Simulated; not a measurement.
This guess for Si7B is about to be relaxed.

```xyz
8
Lattice="5.2923 0.0000 0.0000 0.0000 5.2923 0.0000 0.0000 0.0000 5.2923" Properties=species:S:1:pos:R:3 pbc="T T T"
Si    1.3369    1.3369    1.3369
Si    0.0000    2.6461    2.6461
Si    2.6461    2.6461    0.0000
Si    2.6461    0.0000    2.6461
Si    3.9554    1.3369    3.9554
Si    3.9554    3.9554    1.3369
Si    1.3369    3.9554    3.9554
B     0.0000    0.0000    0.0000
```

These are results of DFT PBE, scalar-relativistic, plane waves, PAW, not measurements. Cutoff 420 eV, Gaussian smearing, Γ-centred meshes. Cell and atoms relax first on a coarse mesh, the cell is then made exact in the group found at 0.06 to 0.08 Å, and last on a converged mesh; the steps can't lower the symmetry of their start. No spin polarisation.

A guess keeps its type if space group and coordination stay and the shape of the cell changes little (axis ratios within about 15 %, angles within 6°); the volume may change.

Question: Does it keep its structure type, or change into something else?

Answer: It keeps its type. The symmetry stays P-43m (No. 215). The volume per atom shrinks by 1.6 %, from 18.5 to 18.2 Å³. The shortest distance goes from 2.28 Å (Si–Si) to 2.07 Å (Si–B). Counting neighbours within 15 % of an atom's shortest distance, the start has B 4, Si 4 and the end B 4, Si 4.

The zero of energy is the elements' standard structures at the same level; no fitted shifts are applied.

Question: At what energy does it end?

Answer: +0.11 eV/atom. The separate elements lie lower, so it is unstable against them.

The last run used a 6×6×6 mesh for its 8-atom cell and Gaussian smearing of 0.10 eV. The cell is a metal run without spin; a magnetic state may lie lower. A later test with randomly moved atoms came back to the same energy, though modes that don't fit the test's cell weren't probed.

Time and hardware: of two of the runs behind this (PBE cell relaxation; inputs of 8 atoms), the shorter needed 4 s of wall time and the longer 11 s, on one thread of AMD EPYC 9R45 (Zen 5). Launch command: `dft run input.yaml --threads 1 --pin off --max-ram 2560MiB --backend cpu --events-out ev --progress --plain --runs-dir out`. The hosts were shared with other jobs. The program was a development build.
